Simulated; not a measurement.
A trial cell of DyAgH₂, before relaxation:

```cif
data_structure
_symmetry_space_group_name_H-M 'Cmcm'
_symmetry_Int_Tables_number 63
_cell_length_a 4.1471
_cell_length_b 9.2278
_cell_length_c 6.4369
_cell_angle_alpha 90.000
_cell_angle_beta 90.000
_cell_angle_gamma 90.000
_cell_volume 246.33
loop_
_atom_site_label
_atom_site_type_symbol
_atom_site_symmetry_multiplicity
_atom_site_Wyckoff_symbol
_atom_site_fract_x
_atom_site_fract_y
_atom_site_fract_z
_atom_site_occupancy
Dy1 Dy 4 c 0.00000 0.41637 0.25000 1
Ag1 Ag 4 c 0.50000 0.20358 0.25000 1
H1 H 8 f 0.00000 0.13256 0.05624 1
```

The calculation used DFT PBE, scalar-relativistic, plane waves, PAW, and for the lanthanide a 4f-in-core norm-conserving potential. Cutoff 630 eV, Gaussian smearing, Γ-centred meshes. Cell and atoms relax first on a coarse mesh, the cell is then made exact in the group found at 0.06 to 0.08 Å, and last on a converged mesh; the steps can't lower the symmetry of their start. No spin polarisation.

A guess keeps its type if space group and coordination stay and the shape of the cell changes little (axis ratios within about 15 %, angles within 6°); the volume may change.

Problem. Does this structure survive the relaxation?

Solution. It doesn't keep its type. The symmetry stays Cmcm (No. 63). The volume per atom stays near 15.3 Å³. The shortest distance goes from 2.48 Å (Ag–H) to 2.12 Å (Dy–H). Counting neighbours within 15 % of an atom's shortest distance, the start has Ag 9, Dy 9, H 5 and the end Ag 13, Dy 6, H 6. In detail, at the end Dy has 6 H at 2.12–2.20 Å, 1 Ag at 3.09 Å and 4 Ag at 3.27–3.29 Å; Ag is surrounded by 4 H at 2.90 Å, 1 Dy at 3.09 Å, 2 H at 3.11 Å, 2 Ag at 3.20 Å and 4 Dy at 3.27–3.29 Å; H has 3 Dy at 2.12–2.20 Å, 3 H at 2.29–2.43 Å, 2 Ag at 2.90 Å and 1 Ag at 3.11 Å.

```xyz
8
Lattice="1.8633 -5.7773 0.0000 1.8633 5.7773 0.0000 0.0000 0.0000 5.6991" Properties=species:S:1:pos:R:3 pbc="T T T"
Dy    1.8633   -2.3613    4.2743
Dy    1.8633    2.3613    1.4248
Ag    1.8633    0.7249    4.2743
Ag    1.8633   -0.7249    1.4248
H     1.8633   -3.6180    2.5722
H     1.8633    3.6180    5.4217
H     1.8633    3.6180    3.1269
H     1.8633   -3.6180    0.2774
```

The last run used a 10×10×6 mesh (in the run's order of axes) for its 8-atom cell and Gaussian smearing of 0.10 eV. Symmetry constrained the relaxation, so the result can be a saddle point. Another cell of the same search, in I4_1/amd, lies 48 meV/atom lower, so this cell isn't the stable form at this level.

The lanthanide is trivalent by construction, without f bands, f moments or other valences.

Timing: 3 of the runs behind this (PBE cell relaxation; inputs of 8 atoms) needed 1.7 to 5.6 min of wall time each, on one thread of Arm Neoverse V2. Launch command: `dft run input.yaml --threads 1 --pin off --max-ram 2816MiB --backend cpu --events-out ev --progress --plain --runs-dir out`. The hosts were shared, so the times are rough. The program was a development build.
